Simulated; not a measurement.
CrN under changes of volume

One of the cells (8.854 Å³/atom); the others are scaled copies at fixed shape and fractional positions:

```
Cr N
1.0
     2.60648    0.00000    0.00000
     0.00000    2.60648    0.00000
     0.00000    0.00000    2.60648
Cr N
1 1
Direct
  0.00000 0.00000 0.00000
  0.50000 0.50000 0.50000
```

The cell comes from a database or a generator and needn't be the stable form of this composition.

- Program: an electronic-structure code
- Functional: PBE
- Potentials or basis: built-in PAW
- Cutoff: 420 eV (not typed: the program's choice for these potentials)
- k mesh: 10 × 10 × 10
- Occupations: fermi-dirac, width 0.05 eV
- Spin: collinear spin, ferromagnetic start
- Starting moments: [3.0, 0.0] μB

```tsv
volume (Å³/atom)	energy over the lowest point (meV/atom)	pressure (GPa)	moment (μB per cell)
8.323	0.00	-14.2	1.01
8.500	18.54	-19.1	1.03
8.677	42.27	-23.4	1.05
8.854	70.37	-27.1	1.08
9.031	?	?	?
9.208	137.56	-33.3	1.13
9.385	175.76	-35.9	1.15
```

**Question.** What does the run at 9.031 Å³/atom give?

**Answer.** Energy over the lowest point 102.34 meV/atom; pressure -30.4 GPa; moment 1.11 μB per cell.

Worked out: A Birch-Murnaghan fit of order 3 (a polynomial in V^(-2/3)) to the other rows has no minimum within the range. It gives 102.30 meV/atom at 9.031 Å³/atom, against the run's 102.34, and -dE/dV = -30.5 GPa, against -30.4. A straight line through the other rows of the moment, of slope 0.136 μB per Å³/atom, gives 1.10 μB, against the run's 1.11.

Energies are extrapolated to zero smearing.

Caveats: a cell with one magnetic atom can't hold antiferromagnetic order, which such compounds often take.

Run times: 7 timed runs behind this (PBE single point; inputs of 2 atoms) needed 2.1 to 2.6 s of wall time each (median 2.2 s), on one thread of Intel Xeon at 2.3 GHz. Launch command: `dft run input.yaml --threads 1 --pin off --max-ram 3584MiB --backend cpu --events-out ev --progress --plain --runs-dir out`. The hosts were shared, and the program was a development build.
